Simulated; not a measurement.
# Structure optimisation: tantalum, dhcp

All numbers below come from an electronic-structure code, DFT, PBE, plane waves (420 eV) with PAW, scalar-relativistic.

k-point mesh 12×12×4, Fermi-Dirac smearing 0.1 eV, no spin polarisation. Cell and atoms relax.

Starting structure:

```yaml
crystal:
  lattice:
    - [2.9451288715, 0.0, 0.0]
    - [-1.4725644358, 2.5505564202, 0.0]
    - [0.0, 0.0, 9.6187908944]
  atoms:
    - { symbol: Ta, position: [0.0, 0.0, 0.0] }
    - { symbol: Ta, position: [0.0, 0.0, 0.5] }
    - { symbol: Ta, position: [0.3333333333, 0.6666666667, 0.25] }
    - { symbol: Ta, position: [0.6666666667, 0.3333333333, 0.75] }
hamiltonian:
  xc: pbe
  pseudopotentials:
    kind: paw
    paw:
      Ta: "pseudopotentials/Ta.paw"
basis:
  ecutwfc: 420
  fft_grid_basis: typed
kpoints:
  mp_grid: { grid: [12, 12, 4], shift: [0, 0, 0] }
magnetization:
  spin_polarized: false
scf:
  occupations: { method: fermi_dirac, width: 0.1 }
relax:
  max_steps: 60
  f_tol: 0.01
  cell: {}
```

Task: What cell does the relaxation end in?

Result: P6_3/mmc with a = 2.938 Å, c = 10.057 Å (c/a = 3.423); 18.80 Å³ per atom against 18.06 at the start (4.1 %).

Task: How much energy does the relaxation gain?

Result: 26.6 meV per atom.

Path of the relaxation (the plane waves are chosen anew near the end, which can shift the energy a little):

```
step  E − E(final) (meV/atom)  V (Å³/atom)  P (GPa)  max force (eV/Å)
   0                    26.60       18.063     8.28             0.000
   1                     3.68       18.764     0.37             0.000
   2                     1.82       18.837    -0.39             0.000
   3                     0.40       18.798    -0.03             0.000
   4                     0.39       18.796     0.00             0.000
   5                     0.00       18.796     0.02             0.000
   6                     0.00       18.798     0.00             0.000
   7                     0.00       18.798     0.00             0.000
```

Run time: the PBE relaxation behind this (4 atoms in its input) took 81 s of wall time on one thread of Intel Xeon Platinum 8259CL (Skylake/Cascade Lake). Launch command: `dft run input.yaml --threads 1 --pin off --max-ram 3584MiB --backend cpu --events-out ev --progress --plain --runs-dir out`. The host was shared, so the time is rough. The program was a development build.
